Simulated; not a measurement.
Al4Sb3N (ordering on zincblende) by several functionals

All numbers come from a plane-wave code. Non-magnetic throughout. Whether this structure exists isn't addressed.

Structure: an ordered 8-atom cell of Al4Sb3N on the zincblende lattice (R3m), at its r2SCAN minimum. The symmetry is R3m (No. 160, trigonal); conventional cell a = 4.099 Å, c = 40.297 Å, 24.43 Å³ an atom. Around N lie 4 Al at 1.86–2.41 Å; around Sb lie 4 Al at 2.58–2.64 Å; around Sb lie 4 Al at 2.59–2.65 Å; around Sb lie 4 Al at 2.62–2.64 Å; around Al lie 3 N at 2.41 Å and 1 Sb at 2.64 Å; around Al lie 4 Sb at 2.58–2.65 Å; around Al lie 4 Sb at 2.59–2.64 Å; around Al lie 1 N at 1.86 Å and 3 Sb at 2.62 Å.

```yaml
crystal:
  lattice:
    - [2.04932, 1.18317, 13.43234]
    - [-2.04932, 1.18317, 13.43234]
    - [0.00000, -2.36635, 13.43234]
  atoms:
    - { symbol: N, position: [0.99836, 0.99836, 0.99836] }
    - { symbol: Sb, position: [0.74130, 0.74130, 0.74130] }
    - { symbol: Sb, position: [0.49931, 0.49931, 0.49931] }
    - { symbol: Sb, position: [0.25755, 0.25755, 0.25755] }
    - { symbol: Al, position: [0.67569, 0.67569, 0.67569] }
    - { symbol: Al, position: [0.43348, 0.43348, 0.43348] }
    - { symbol: Al, position: [0.19205, 0.19205, 0.19205] }
    - { symbol: Al, position: [0.95225, 0.95225, 0.95225] }
```

Relaxed lattice by functional, symmetry kept:
```csv
functional,k mesh,a (Å),c (Å),volume (Å³/atom)
PBE,8×8×8,4.118,40.755,24.94
r2SCAN,6×6×6,4.099,40.297,24.43
```

Band edges at fixed r2SCAN geometry:
```
  level  k mesh             gap (eV)  kind  edges  least direct gap (eV)        rough cost
    PBE   8×8×8  none (overlap 0.36)     –      –                      –  100 core-seconds
PBE+SOC   8×8×8  none (overlap 0.16)     –      –                      –   11 core-minutes
 r2SCAN   8×8×8  none (overlap 0.28)     –      –                      –  2.8 core-minutes
```
All runs use a smearing of 0.02 eV.
Wave cutoffs: 420 eV, 500 eV (r2SCAN).
Points off the special ones are mesh points or PBE's searched band edges, reused at the other levels.
Costs come from shared machines and give only the order; PBE's includes the band path. The runs had 4 threads of Arm Neoverse V1 (shared host).

r2SCAN gives no gap: the lowest nominally empty band dips 0.28 eV below the top of the last filled one (its bottom at F–Γ (0.75 of the way from F), the top at Γ), so the cell is a metal or semimetal at this level. With PBE+SOC the bands overlap by 0.16 eV (counted from 1, band 62 peaks at T and band 63 bottoms out at F–Γ (0.70 of the way from F)): no gap.

No level opens a gap, but no hybrid is among them, and semilocal functionals can close a real gap.

Only the levels marked +SOC include spin-orbit coupling.
